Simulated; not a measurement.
# La started on a Hf site next to an O vacancy in orthorhombic Pca2_1 HfO2, 95 atoms, charge +1

Method: DFT, PBEsol, PAW, plane waves.

Command:

```sh
dft run in.yaml --threads 8 --pin off --max-ram 118750MiB --runs-dir r --events-out ev --progress --plain --backend cuda --devices 0, --max-vram 170GiB
```

The input less its lattice and atoms:

```yaml
crystal:
  symmetry: { detect: false }
kpoints:
  mp_grid: { grid: [1, 1, 1], shift: [0.25, 0.25, 0.25] }
hamiltonian:
  xc: pbesol
total_charge: 1
scf:
  occupations: { method: fermi_dirac, width: 0.01 }
relax:
  f_tol: 0.03
  max_steps: 80
  escape_saddle: false
  adjacent_minimum: "off"
output:
  forces: true
  eigenvalues: true
  populations: true
  charged_corrections: { epsilon: 28 }
```

Start:

```xyz
95
Lattice="10.4566 0.0000 0.0000 0.0000 10.0346 0.0000 0.0000 0.0000 10.0831" Properties=species:S:1:pos:R:3 pbc="T T T"
Hf    0.1647    1.3204    1.2596
Hf    0.1485    1.3337    6.2668
Hf    0.1785    6.3666    1.2350
Hf    0.1433    6.4240    6.3307
Hf    5.3882    1.3288    1.2402
Hf    5.3883    1.3654    6.2679
Hf    5.3851    6.3286    1.2657
Hf    5.0504    3.6897    3.7499
Hf    5.0413    3.6870    8.7981
Hf    5.0599    8.7047    3.7232
Hf    5.0795    8.6994    8.8260
Hf   10.3017    3.6880    3.8073
Hf   10.2996    3.6443    8.8053
Hf   10.2835    8.6988    3.7663
Hf   10.2777    8.7036    8.8208
Hf    2.7968    3.6943    1.2528
Hf    2.8182    3.6724    6.3293
Hf    2.8199    8.6608    1.2629
Hf    2.7666    8.7021    6.2851
Hf    8.0296    3.6712    1.2367
Hf    7.9824    3.6680    6.2708
Hf    8.0421    8.7185    1.2480
Hf    8.0048    8.6694    6.2623
Hf    2.4376    1.3236    3.7246
Hf    2.4142    1.3806    8.7934
Hf    2.4129    6.3429    3.7568
Hf    2.4236    6.3535    8.8014
Hf    7.6744    1.3168    3.8038
Hf    7.6919    1.3270    8.7881
Hf    7.6438    6.3174    3.7563
Hf    7.7110    6.3597    8.7890
La    5.4164    6.3300    6.2729
O     1.9392    0.3773    0.5475
O     1.8847    0.3578    5.5798
O     1.8990    5.3588    0.5303
O     1.9286    5.3463    5.5955
O     7.1521    0.3880    0.5225
O     7.1540    0.3442    5.5968
O     7.1355    5.3738    0.5697
O     7.1627    5.4002    5.5810
O     3.3101    4.6288    3.0632
O     3.3021    4.6854    8.1099
O     3.2920    9.6737    3.0769
O     3.3065    9.6811    8.1300
O     8.5374    4.6544    3.0628
O     8.5596    4.6726    8.1098
O     8.5319    9.6548    3.0772
O     8.5186    9.6804    8.1155
O     4.5648    4.6744    0.5726
O     4.5427    9.6456    0.5467
O     4.5498    9.6552    5.5854
O     9.7254    4.6408    0.5896
O     9.7764    4.6803    5.5777
O     9.7879    9.6717    0.5557
O     9.7635    9.6885    5.6214
O     0.6888    0.3580    3.0754
O     0.6708    0.3367    8.1183
O     0.6978    5.3490    3.0598
O     0.6584    5.3849    8.1270
O     5.9637    0.3579    3.0664
O     5.9135    0.3702    8.1175
O     5.9357    5.3948    3.0580
O     5.9194    5.3914    8.1201
O     3.9950    2.3137    2.5201
O     4.0108    2.3049    7.5651
O     4.0045    7.3389    2.5494
O     3.9828    7.3607    7.5414
O     9.2494    2.3228    2.4892
O     9.2816    2.3082    7.5057
O     9.2484    7.3057    2.5198
O     9.2281    7.2982    7.5699
O     1.3813    2.7138    2.5441
O     1.3860    2.6846    7.5790
O     1.4229    7.7001    2.5067
O     1.3788    7.7191    7.5650
O     6.6059    2.6865    2.5150
O     6.6037    2.7248    7.5777
O     6.5923    7.7220    2.5561
O     6.6532    7.7067    7.5814
O     1.2077    2.7061    5.0255
O     1.2340    2.7337    0.0016
O     1.2114    7.7439    5.0386
O     1.1861    7.7298   10.0691
O     6.4597    2.7398    5.0380
O     6.4287    2.7194    0.0133
O     6.4358    7.7027    5.0176
O     6.4593    7.7299   10.0695
O     3.8347    2.3272    5.0388
O     3.8244    2.3284    0.0354
O     3.8300    7.3206    5.0106
O     3.8465    7.3122   10.0700
O     9.0841    2.3054    5.0004
O     9.0965    2.3038   10.0814
O     9.0823    7.3496    5.0187
O     9.0812    7.3303   10.0425
```

Steps:

```
 step  energy less the first (eV)  largest force component (eV/Å)
start                       0.000                           4.227
    1                      -3.897                           1.036
    2                      -4.545                           0.238
    3                      -4.606                           0.079
    4                      -4.610                           0.043
    5                      -4.610                           0.009
```

End:

```xyz
95
Lattice="10.4566 0.0000 0.0000 0.0000 10.0346 0.0000 0.0000 0.0000 10.0831" Properties=species:S:1:pos:R:3 pbc="T T T"
Hf    0.1654    1.3241    1.2643
Hf    0.1091    1.2944    6.2943
Hf    0.1826    6.3685    1.2373
Hf    0.1762    6.3710    6.2863
Hf    5.4135    1.2877    1.2110
Hf    5.3946    1.3857    6.3023
Hf    5.4019    6.3589    1.2424
Hf    5.1087    3.5660    3.5682
Hf    5.0572    3.6224    8.8718
Hf    5.0545    8.7038    3.7606
Hf    5.0727    8.6927    8.7981
Hf   10.2836    3.6740    3.7626
Hf   10.2687    3.6682    8.8333
Hf   10.2745    8.6763    3.7589
Hf   10.2646    8.6836    8.8035
Hf    2.7574    3.6742    1.2677
Hf    2.5783    3.6056    6.3924
Hf    2.7959    8.6786    1.2362
Hf    2.7552    8.7326    6.2897
Hf    8.0510    3.6803    1.2484
Hf    8.0597    3.6705    6.2952
Hf    8.0105    8.6713    1.2425
Hf    7.9714    8.6606    6.2739
Hf    2.4352    1.3332    3.7898
Hf    2.4244    1.3004    8.8481
Hf    2.4458    6.3776    3.7186
Hf    2.4498    6.3890    8.7824
Hf    7.6749    1.3174    3.7784
Hf    7.6753    1.3361    8.7970
Hf    7.6759    6.3686    3.7612
Hf    7.6749    6.3594    8.8381
La    5.2472    6.1607    6.2842
O     1.9105    0.3405    0.5603
O     1.9229    0.4148    5.6127
O     1.9404    5.3613    0.5095
O     2.1337    5.3857    5.5703
O     7.1525    0.3342    0.5280
O     7.1489    0.4040    5.6199
O     7.1924    5.4075    0.6755
O     7.2607    5.3214    5.5499
O     3.3463    4.6595    3.0872
O     3.4709    4.7654    7.9128
O     3.2949    9.6974    3.0308
O     3.3187    9.7211    8.1061
O     8.5442    4.6464    3.0779
O     8.5763    4.6663    8.1164
O     8.5300    9.6723    3.0698
O     8.5238    9.6638    8.1128
O     4.5549    4.5982    0.6278
O     4.5316    9.6586    0.5256
O     4.4810    9.8097    5.5220
O     9.7833    4.6615    0.5456
O     9.8643    4.6312    5.6096
O     9.7691    9.6625    0.5601
O     9.7441    9.6528    5.5776
O     0.7040    0.3673    3.1066
O     0.6824    0.3279    8.1045
O     0.7112    5.3670    3.0516
O     0.7910    5.2986    8.0438
O     5.9242    0.3730    3.0528
O     5.9066    0.3892    8.1017
O     5.8620    5.3943    3.2054
O     5.9808    5.3196    8.3722
O     3.9877    2.2355    2.4893
O     3.9418    2.3188    7.5505
O     4.0028    7.3258    2.4941
O     3.9082    7.4423    7.5955
O     9.2333    2.2957    2.5214
O     9.2235    2.2897    7.5709
O     9.2340    7.3157    2.5073
O     9.2366    7.3019    7.5404
O     1.3994    2.7043    2.5540
O     1.3264    2.6596    7.6183
O     1.3769    7.7413    2.4904
O     1.3601    7.7268    7.5420
O     6.6307    2.6885    2.4726
O     6.6058    2.7499    7.5456
O     6.6026    7.7124    2.4925
O     6.6181    7.7159    7.5823
O     1.1682    2.6830    5.0664
O     1.2130    2.7061    0.0319
O     1.1974    7.7068    5.0252
O     1.2423    7.7146   10.0506
O     6.3985    2.7697    5.0136
O     6.4719    2.6870   10.0771
O     6.5009    7.8130    4.9858
O     6.4620    7.7306   10.0821
O     3.8543    2.6778    5.0543
O     3.8193    2.3026   10.0831
O     3.7439    7.4764    4.9558
O     3.8684    7.2889   10.0747
O     9.0471    2.3051    5.0363
O     9.0726    2.2934   10.0801
O     9.0742    7.3012    5.0301
O     9.0857    7.3152   10.0808
```

The calculation finished and met its thresholds.

Time: 6.6 s of wall time on one NVIDIA GB200 with 8 processor threads, on a host shared with other runs; peak host memory 2.1 GiB.

(1) How much energy did the relaxation gain, and which atom moved most?

The one k point has no symmetry partners, which can distort the end along one axis.

## Answers

(1) 4.61 eV in 5 steps, from a start with small random displacements; atom 88 (O) moved 0.35 Å, the median atom 0.05 Å (drift of the whole cell removed).
